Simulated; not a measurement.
Method: DFT PBE, scalar-relativistic, plane waves, PAW, and for the lanthanide a 4f-in-core norm-conserving potential. All cells share a 690 eV cutoff and Γ-centred k meshes spaced at most about 0.3 Å⁻¹ (about 0.25 or finer for metals, 2π included). No spin polarisation.

Each guess is relaxed in cell and atoms at zero pressure, on a coarse mesh first where it starts far from rest and then on a converged one. The steps can't lower the symmetry of the start, but it can rise. Energies are static (0 K, no zero-point motion).

Two unrelaxed guesses for HoS4:

A.

```cif
data_structure
_symmetry_space_group_name_H-M 'P6/mmm'
_symmetry_Int_Tables_number 191
_cell_length_a 4.6496
_cell_length_b 4.6496
_cell_length_c 6.8541
_cell_angle_alpha 90.000
_cell_angle_beta 90.000
_cell_angle_gamma 120.000
_cell_volume 128.33
loop_
_atom_site_label
_atom_site_type_symbol
_atom_site_symmetry_multiplicity
_atom_site_Wyckoff_symbol
_atom_site_fract_x
_atom_site_fract_y
_atom_site_fract_z
_atom_site_occupancy
Ho1 Ho 1 b 0.00000 0.00000 0.50000 1
S1 S 2 d 0.33333 0.66667 0.50000 1
S2 S 2 e 0.00000 0.00000 0.81844 1
```

B.

```cif
data_structure
_symmetry_space_group_name_H-M 'P-43m'
_symmetry_Int_Tables_number 215
_cell_length_a 5.0666
_cell_length_b 5.0666
_cell_length_c 5.0666
_cell_angle_alpha 90.000
_cell_angle_beta 90.000
_cell_angle_gamma 90.000
_cell_volume 130.06
loop_
_atom_site_label
_atom_site_type_symbol
_atom_site_symmetry_multiplicity
_atom_site_Wyckoff_symbol
_atom_site_fract_x
_atom_site_fract_y
_atom_site_fract_z
_atom_site_occupancy
Ho1 Ho 1 a 0.00000 0.00000 0.00000 1
S1 S 4 e 0.25000 0.25000 0.25000 1
```

Question: Do they relax into the same structure? If not, which is lower?

Answer: No. A ends lower, by 0.46 eV/atom. A: P6/mmm at 25.7 Å³/atom → P6/mmm at 29.5 Å³/atom; B: P-43m at 26.0 Å³/atom → P-43m at 22.6 Å³/atom. Counting S atoms around Ho (those within 1.25 times the shortest such distance or 1.15 times the sum of covalent radii, 1.27 where that leaves under three), the end of A has Ho 8 and the end of B has Ho 4. The end of A holds S–S pairs (shortest 1.93 Å); in the end of B the shortest S–S distance is 2.61 Å, near bonding range too. End of A. Conventional cell: a = 4.833 Å, c = 7.302 Å. Around Ho lie 8 S at 2.69–2.79 Å; S on a site of symmetry -6m2 has 3 S at 2.79 Å and 3 Ho at 2.79 Å; around S on a site of symmetry 6mm lie 1 S at 1.93 Å and 1 Ho at 2.69 Å. End of B. Conventional cell: a = 4.834 Å. Around Ho lie 4 S at 2.59 Å; S is surrounded by 1 Ho at 2.59 Å and 3 S at 2.61 Å.

Ends held by symmetry can be saddle points. Neither end is the lowest form computed: that has space group P6/mmm (No. 191) and lies 4 meV/atom below the better end. In P6/mmm, P-43m an odd number of valence electrons (the lanthanide is held trivalent, its 4f shell in the core) allows no gap without spin; another valence of the lanthanide, a larger cell or a magnetic state could open one. Some candidate types were left out of the draw beforehand, so a known form may be missing.

The lanthanide is trivalent by construction, without f bands, f moments or other valences.
